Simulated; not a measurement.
Level of theory: DFT PBE, scalar-relativistic, plane waves, PAW. All cells share a 420 eV cutoff and Γ-centred k meshes spaced at most about 0.3 Å⁻¹ (about 0.25 or finer for metals, 2π included). No spin polarisation.

These are static total energies at zero pressure.

Question: Order these relaxed structures of Si6Sn by energy, lowest first, with the energy over the lowest of them.
A.

```
CELL_PARAMETERS angstrom
1.92779 -5.50736 0.00000
1.92779 5.50736 0.00000
0.00000 0.00000 12.78607
ATOMIC_POSITIONS crystal
Si 0.42988 0.57012 0.65771
Si 0.42988 0.57012 0.84229
Si 0.97005 0.02995 0.40900
Si 0.02995 0.97005 0.59100
Si 0.75794 0.24206 0.44320
Si 0.24206 0.75794 0.55680
Si 0.57012 0.42988 0.15771
Si 0.57012 0.42988 0.34229
Si 0.02995 0.97005 0.90900
Si 0.97005 0.02995 0.09100
Si 0.75794 0.24206 0.05680
Si 0.24206 0.75794 0.94320
Sn 0.29288 0.70712 0.25000
Sn 0.70712 0.29288 0.75000
```

B.

```
CELL_PARAMETERS angstrom
5.37442 0.00000 0.00000
-2.68721 4.65439 0.00000
0.00000 0.00000 4.99151
ATOMIC_POSITIONS crystal
Si 0.50000 0.00000 0.25475
Si 0.00000 0.50000 0.25475
Si 0.50000 0.50000 0.25475
Si 0.00000 0.50000 0.74525
Si 0.50000 0.00000 0.74525
Si 0.50000 0.50000 0.74525
Sn 0.00000 0.00000 0.00000
```

Answer: A (0 meV/atom), B (186 meV/atom). Forms: A Cmcm; B P6/mmm. Counting Si atoms around Sn (those within 1.25 times the shortest such distance or 1.15 times the sum of covalent radii, 1.27 where that leaves under three; the shortest distance is added where it exceeds 1.18 times the sum of covalent radii): A has Sn 14 from 3.2 Å; B has Sn 12 from 3.0 Å. Both come from invented guesses. Even the lowest of the cells shown lies +0.21 eV/atom against the elements.

Cells relaxed within their symmetry can be saddle points. Some types were kept out of the candidates beforehand, so the set may lack a known form.
